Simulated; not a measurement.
GaTe3O2 polymorphs, one row open

Computed with DFT PBE, scalar-relativistic, plane waves, PAW. Settings: cutoff 420 eV, Γ-centred meshes spaced at most about 0.3 Å⁻¹, and about 0.25 Å⁻¹ or finer for metals (2π included), Gaussian smearing. No spin polarisation.

All energies are static (0 K, no zero-point motion). Rows are sorted by volume; energies count from the lowest form computed. Coordination counts O or Te atoms around Ga (for each partner element, those within 1.25 times its shortest distance or 1.15 times the sum of covalent radii, where it is the nearest in units of that sum or under 1.3; the shortest distance is added where it exceeds 1.18 times the sum of covalent radii).

```
row    form    source  atoms      coordination  V (Å³/atom)  gap on mesh (eV)  ΔE (meV/atom)
  1    R-3m  invented      6              Ga 6         19.0                 0              0
  2  P6/mmm  invented      6  Ga 12 from 3.9 Å         21.7                 0            669
  3  P4/mmm  invented      6   Ga 2 from 2.6 Å         22.1                 0            494
  4   P-4m2  invented      6              Ga 4         24.7                 0            414
  5    P4mm  invented      6              Ga 4         25.5                 0              ?
```

The cell of row 5:

```
Ga Te O
1.0
     5.99248    0.00000    0.00000
     0.00000    5.99248    0.00000
     0.00000    0.00000    4.26134
Ga Te O
1 3 2
Direct
  0.00000 0.00000 0.64057
  0.50000 0.00000 0.62935
  0.00000 0.50000 0.62935
  0.50000 0.50000 0.47950
  0.50000 0.00000 0.08255
  0.00000 0.50000 0.08255
```

Task: How far above the lowest form does the open row lie?

Result: 0.36 eV/atom, which puts it above row 1 and below row 4. Counting O or Te atoms around Ga, row 5 has Ga 4 and the lowest form (row 1) has Ga 6.

An observed structure of this formula, if there is one, may be missing.

No dispersion correction is applied, so the spacing and binding between layers, chains or molecules are poorly described (R-3m, P-4m2), and this can change margins and order among such cells. Spin–orbit coupling, which can matter for Te, is left out. In R-3m, P4mm, P-4m2, P4/mmm, P6/mmm an odd number of electrons in the primitive cell allows no gap without spin; a larger cell or a magnetic state could open one. Cells relaxed within their symmetry can be saddle points. Some structure types and database cells were kept out of the candidates from the start, so a known form may be missing.
